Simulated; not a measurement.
Method: DFT PBE, scalar-relativistic, plane waves, PAW. Settings: cutoff 420 eV, Γ-centred meshes spaced at most about 0.3 Å⁻¹, and about 0.25 Å⁻¹ or finer for metals (2π included), Gaussian smearing. No spin polarisation.

Each guess is relaxed in cell and atoms at zero pressure, on a coarse mesh first where it starts far from rest and then on a converged one. The steps can't lower the symmetry of the start, but it can rise. Energies are static (0 K, no zero-point motion).

Two unrelaxed guesses for Lu₂Sc₃N:

A.

Space group P-6m2 (No. 187). a = 4.052 Å, b = 4.052 Å, c = 7.574 Å, α = 90.00°, β = 90.00°, γ = 120.00°
```tsv
atom	site	symmetry	x	y	z
Lu	2i	3m.	0.6667	0.3333	0.2355
Sc	1b	-6m2	0.0000	0.0000	0.5000
Sc	1c	-6m2	0.3333	0.6667	0.0000
Sc	1d	-6m2	0.3333	0.6667	0.5000
N	1a	-6m2	0.0000	0.0000	0.0000
```

B.

Space group P6/mmm (No. 191). a = 5.049 Å, b = 5.049 Å, c = 5.319 Å, α = 90.00°, β = 90.00°, γ = 120.00°
```json
{"atom": "Lu", "site": "2d", "symmetry": "-6m2", "x": "0.3333", "y": "0.6667", "z": "0.5000"}
{"atom": "Sc", "site": "2c", "symmetry": "-6m2", "x": "0.3333", "y": "0.6667", "z": "0.0000"}
{"atom": "Sc", "site": "1a", "symmetry": "6/mmm", "x": "0.0000", "y": "0.0000", "z": "0.0000"}
{"atom": "N", "site": "1b", "symmetry": "6/mmm", "x": "0.0000", "y": "0.0000", "z": "0.5000"}
```

Question: Where do they end, and which end is lower?

Answer: A ends lower, by 275 meV/atom. A: P-6m2 at 17.9 Å³/atom → P-6m2 at 22.2 Å³/atom; B: P6/mmm at 19.6 Å³/atom → P6/mmm at 22.1 Å³/atom. Counting Lu or Sc atoms around N (for each partner element, those within 1.25 times its shortest distance or 1.15 times the sum of covalent radii, where it is the nearest in units of that sum or under 1.3; a plus sign parts groups by distance over the sum of covalent radii), the end of A has N 3+6 and the end of B has N 8. End of A. Conventional cell: a = 4.010 Å, c = 9.553 Å. Lu has 9 Sc at 3.30–3.35 Å, 3 N at 3.35 Å and 6 Lu at 4.01 Å; Sc on its first site is surrounded by 3 Sc at 2.32 Å and 6 Lu at 3.30 Å; N is surrounded by 3 Sc at 2.32 Å and 6 Lu at 3.35 Å; 2 more sites not described. End of B. Conventional cell: a = 5.155 Å, c = 5.751 Å. Around Lu lie 2 Sc at 2.88 Å, 3 Lu at 2.98 Å and 3 N at 2.98 Å; around Sc on a site of symmetry -6m2 lie 2 Lu at 2.88 Å and 6 Sc at 2.98 Å; around N lie 2 Sc at 2.88 Å and 6 Lu at 2.98 Å; 1 more site not described.

Ends held by symmetry can be saddle points. Even the lowest of the cells shown lies +0.49 eV/atom against the elements. Some structure types and database cells were kept out of the candidates from the start, so a known form may be missing.
